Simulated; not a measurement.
# CrF3 (ReO3 type): a single-point run

Aim: a sound single-point run of CrF3 (ReO3 type). The structure is shown as the input types it.

Program: an electronic-structure code. Level of theory: DFT PBE+U, scalar-relativistic, plane waves, PAW. These are calculated values, not measurements.

4 further runs of the same task are left out: 1 that didn't finish, 3 set aside as unsound or not needed. Runs told in other sessions of the task aren't counted.

**1. Starting point**

The structure is cubic, space group Pm-3m (No. 221). Conventional cell: a = 3.859 Å, b = 3.859 Å, c = 3.859 Å, α = 90.00°, β = 90.00°, γ = 90.00°. Around Cr (site symmetry m-3m) lie 6 F at 1.93 Å. F (site symmetry 4/mmm) is surrounded by 2 Cr at 1.93 Å.

Structure file:

```cif
data_structure
_symmetry_space_group_name_H-M 'P 1'
_symmetry_Int_Tables_number 1
_cell_length_a 5.4573
_cell_length_b 5.4573
_cell_length_c 7.7178
_cell_angle_alpha 45.000
_cell_angle_beta 45.000
_cell_angle_gamma 60.000
_cell_volume 114.93
loop_
_atom_site_label
_atom_site_type_symbol
_atom_site_fract_x
_atom_site_fract_y
_atom_site_fract_z
_atom_site_occupancy
Cr1 Cr 0.00000 0.00000 0.00000 1
F1 F 0.50000 0.00000 0.75000 1
F2 F 0.00000 0.00000 0.25000 1
F3 F 0.00000 0.50000 0.75000 1
Cr2 Cr 0.00000 0.00000 0.50000 1
F4 F 0.50000 0.00000 0.25000 1
F5 F 0.00000 0.00000 0.75000 1
F6 F 0.00000 0.50000 0.25000 1
```

**2. Input and run**

Input file input.yaml:

```yaml
crystal:
  lattice:
    - [3.8588880013, 0.0, 3.8588880013]
    - [0.0, 3.8588880013, 3.8588880013]
    - [0.0, 0.0, 7.7177760026]
  atoms:
    - { symbol: Cr, position: [0.0, 0.0, 0.0], spin: 3.0 }
    - { symbol: F, position: [0.5, 0.0, 0.75] }
    - { symbol: F, position: [0.0, 0.0, 0.25] }
    - { symbol: F, position: [0.0, 0.5, 0.75] }
    - { symbol: Cr, position: [0.0, 0.0, 0.5], spin: -3.0 }
    - { symbol: F, position: [0.5, 0.0, 0.25] }
    - { symbol: F, position: [0.0, 0.0, 0.75] }
    - { symbol: F, position: [0.0, 0.5, 0.25] }
basis:
  ecutwfc: 420
  ecutrho_ratio: 4
kpoints:
  mp_grid: { grid: [6, 6, 3] }
hamiltonian:
  xc: pbe
  hubbard: { sites: [{ species: Cr, l: d, u_eff: 3.7 }] }
scf:
  occupations: { method: gaussian, width: 0.05 }
  max_iter: 75
output:
  forces: true
  stress: true
magnetization:
  spin_polarized: true
  initial_magnetization: 1
```

Command:

```
> dft run input.yaml --threads 2 --pin off --max-ram 2662MiB --backend cpu --events-out ev --progress --plain --runs-dir out
```

**Question.** How will this run end, and is anything wrong with its input?

The program finished normally. That alone doesn't make the input a sound one.

In the input, magnetization.initial_magnetization is 1. A typed moment is only a start; here the run ends at the energy of the run without it (within 1 meV an atom), so the result stands.

No remedy is needed.

Cost: of two timed runs behind this (inputs of 8 atoms), the shorter needed 6.5 s of wall time and the longer 56 s, on 2 threads of Intel Xeon Platinum 8375C (Ice Lake). The hosts were shared, so the times are rough. The program was a development build.
